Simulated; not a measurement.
All numbers below come from DFT PBE, scalar-relativistic, plane waves, PAW. All cells share a 420 eV cutoff and Γ-centred k meshes spaced at most about 0.3 Å⁻¹ (about 0.25 or finer for metals, 2π included). No spin polarisation.

Energies over the elements count from the elements' standard structures at the same level, with no fitted energy shifts. The references include black phosphorus.

These are static total energies at zero pressure. Only the structures computed here compete, so a lower one can exist. The reference form of P is held partly by dispersion forces, which this level lacks.

A search for Ga₃P gave 10 distinct relaxed structures. Coordination counts Ga atoms around P (those within 1.25 times the shortest such distance or 1.15 times the sum of covalent radii, 1.27 where that leaves under three; the shortest distance is added where it exceeds 1.18 times the sum of covalent radii). Cells relaxed within their symmetry can be saddle points.

Question: Which structure of Ga₃P came out lowest?

Answer: The one with space group P-4m2 (No. 115), reached from: a cell proposed by chemical analogy. It has a = 3.728 Å, c = 6.489 Å, 22.5 Å³/atom, no gap on the mesh. Ga on a site of symmetry 2mm has 2 P at 2.35 Å and 2 Ga at 2.60 Å; Ga on a site of symmetry -4m2 has 4 Ga at 2.60 Å; P is surrounded by 4 Ga at 2.35 Å. Its energy over the elements is −0.11 eV/atom. A negative formation energy is needed for stability but isn't enough: competing phases decide. An observed structure of this formula, if there is one, may be missing.

```
Ga P
1.0
     3.72821    0.00000    0.00000
     0.00000    3.72821    0.00000
     0.00000    0.00000    6.48904
Ga P
3 1
Direct
  0.50000 0.00000 0.77844
  0.00000 0.50000 0.22156
  0.50000 0.50000 0.50000
  0.00000 0.00000 0.00000
```

Question: How much higher is the Pm-3m structure with 18.4 Å³/atom and coordination P 12 from 3.0 Å (reached from: Cu3Au (L1_2) type (Pm-3m))?

Answer: 271 meV/atom. It has the Cu3Au (L1_2) type. It has no gap on its mesh.

Question: How much higher is the P3m1 structure with 20.8 Å³/atom and coordination P 4 (reached from: a cell proposed by chemical analogy)?

Answer: 40 meV/atom. It has no gap on its mesh.

Some candidate types were left out of the draw beforehand, so a known form may be missing.
